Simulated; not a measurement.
## Mg started in the widest void in zincblende ZnS, 65 atoms, charge +2

All numbers come from an electronic-structure code (PAW, plane waves, no spin–orbit coupling) at the single k point (¼, ¼, ¼) without its symmetry partners. The atoms were relaxed with PBEsol in a fixed cell; other functionals are single points on those atoms unless said otherwise. The valence top and gap of the host come from its small cell on a dense mesh, with the band extrema sought between the mesh points, lined up by the mean potential, PBEsol gap 2.09 eV, HSE06 gap 3.46 eV. The charge correction uses an assumed dielectric constant of 8.3.

Relaxed structure:

```
Zn S Mg
1.0
    10.71254    0.00000    0.00000
     0.00000   10.71254    0.00000
     0.00000    0.00000   10.71254
Zn S Mg
32 32 1
Direct
  0.00052 0.00007 0.00064
  0.00033 0.00011 0.49910
  0.00058 0.50018 0.00138
  0.00037 0.50009 0.49854
  0.50045 0.00032 0.00119
  0.50022 0.00002 0.49846
  0.50072 0.49991 0.01675
  0.50030 0.50002 0.48328
  0.24887 0.24865 0.00138
  0.24208 0.24176 0.49171
  0.24240 0.75816 0.00824
  0.24887 0.75168 0.49848
  0.75910 0.24137 0.00883
  0.75180 0.24859 0.49851
  0.75214 0.75182 0.00169
  0.75857 0.75821 0.49195
  0.24952 0.00000 0.24986
  0.24891 0.00006 0.75005
  0.24896 0.49999 0.25012
  0.23367 0.50012 0.74997
  0.75120 0.99998 0.25025
  0.75169 0.00015 0.75007
  0.75170 0.50006 0.25018
  0.76712 0.49982 0.75046
  0.00044 0.24925 0.24982
  0.00035 0.24876 0.74988
  0.00038 0.75091 0.24997
  0.00047 0.75157 0.74995
  0.50019 0.24870 0.24980
  0.50026 0.23350 0.74972
  0.50041 0.75150 0.24996
  0.50062 0.76680 0.74982
  0.12479 0.12450 0.12505
  0.12437 0.12403 0.62538
  0.12445 0.62428 0.12561
  0.12270 0.62708 0.62238
  0.62459 0.12399 0.12561
  0.62731 0.12233 0.62235
  0.62771 0.62733 0.12730
  0.62727 0.62685 0.62245
  0.37280 0.37262 0.12713
  0.37247 0.37233 0.62207
  0.37598 0.87574 0.12551
  0.37287 0.87730 0.62252
  0.87597 0.37573 0.12556
  0.87756 0.37266 0.62244
  0.87571 0.87557 0.12529
  0.87597 0.87573 0.62547
  0.37569 0.12404 0.37387
  0.37282 0.12250 0.87690
  0.37282 0.62713 0.37228
  0.37289 0.62704 0.87687
  0.87558 0.12459 0.37432
  0.87592 0.12406 0.87420
  0.87591 0.62437 0.37398
  0.87779 0.62736 0.87726
  0.12434 0.37540 0.37395
  0.12266 0.37258 0.87688
  0.12472 0.87532 0.37437
  0.12448 0.87552 0.87425
  0.62727 0.37244 0.37227
  0.62733 0.37235 0.87696
  0.62459 0.87549 0.37408
  0.62764 0.87743 0.87721
  0.50014 0.49977 0.74992
```

Chemical potentials μ are those of reference phases of the elements at zero temperature by the same functional (the usual solids, diamond for C, grey Sn, and the molecules H2, N2, O2, F2, Cl2, Br2 and S8).

```csv
functional,E(defect) − E(host) − Σ nμ + q·E_VBM (eV),monopole (eV),alignment (eV),formation energy at E_F = VBM (eV),moment (μB),"wall time, shared host"
PBEsol,-2.25,0.92,-0.09,-1.42,0 (no spin),4.1 s on NVIDIA GB200 (relaxation)
```

Estimate the formation energy and moment that HSE06 gives on these atoms.

-2.52 eV at E_F = VBM (-3.38 eV before the monopole term 0.92 eV and the alignment -0.06 eV), moment 0 (no spin).

How does the monopole term follow by hand for this cubic cell?

q²·α·e²/(4πε₀)/(2εL) with the Madelung constant α = 2.837 and e²/4πε₀ = 14.40 eV·Å: 4 × 2.837 × 14.40 / (2 × 8.3 × 10.713) = 0.92 eV.

HSE06 one-electron levels near the gap (the ten most localised at most), from the host's valence top, not corrected for the charge's images:

| level (eV) | spin | filling | atoms sharing it | element of the atom with most weight |
| --- | --- | --- | --- | --- |
| 0.01 | both | 2.00 | 46.3 | spread |
| 0.01 | both | 2.00 | 46.3 | spread |

All elements are taken at their own reference at once; growth conditions shift these energies, within the limits that competing phases set.

One k point and a cell of this size can leave errors of several tenths of an eV in such numbers.
